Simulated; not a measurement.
A plane-wave DFT run (scalar-relativistic PAW potentials unless the input names others): input and command.

```yaml
crystal:
  lattice:
    - [5.2580017713, 0.0, 0.0]
    - [-2.6290008856, 4.5535631071, 0.0]
    - [0.0, 0.0, 6.4938724658]
  atoms:
    - { symbol: Xx, position: [0.3333333333, 0.6666666667, 0.75] }
    - { symbol: Ca, position: [0.6666666667, 0.3333333333, 0.25] }
    - { symbol: H, position: [0.0, 0.0, 0.0] }
    - { symbol: H, position: [0.0, 0.0, 0.5] }
    - { symbol: I, position: [0.3333333333, 0.6666666667, 0.25] }
    - { symbol: I, position: [0.6666666667, 0.3333333333, 0.75] }
basis:
  ecutwfc: 420
kpoints:
  mp_grid: { grid: [12, 12, 6] }
hamiltonian:
  xc: pbe
scf:
  occupations: { method: gaussian, width: 0.02 }
  max_iter: 100
output:
  forces: true
  eigenvalues: true
  stress: true
```

```bash
dft run input.yaml --threads 1 --pin off --max-ram 2560MiB --backend cpu --events-out ev --progress --plain --runs-dir out
```

Problem. What will the program do with this input?

Solution. The program refuses it, because of an unknown element (crystal.atoms[0].symbol: "Ca" → "Xx"). With the sound run's settings it is accepted.

Abridged log:
```
Error: YAML parse error: error: line 7 column 17: `Xx` is not an element symbol (H … Og, case-exact)
 --> <input>:7:17
  |
5 |     - [0.0, 0.0, 6.4938724658]
6 |   atoms:
7 |     - { symbol: Xx, position: [0.3333333333, 0.6666666667, 0.75] }
  |                 ^ `Xx` is not an element symbol (H … Og, case-exact)
8 |     - { symbol: Ca, position: [0.6666666667, 0.3333333333, 0.25] }
9 |     - { symbol: H, position: [0.0, 0.0, 0.0] }
  |
```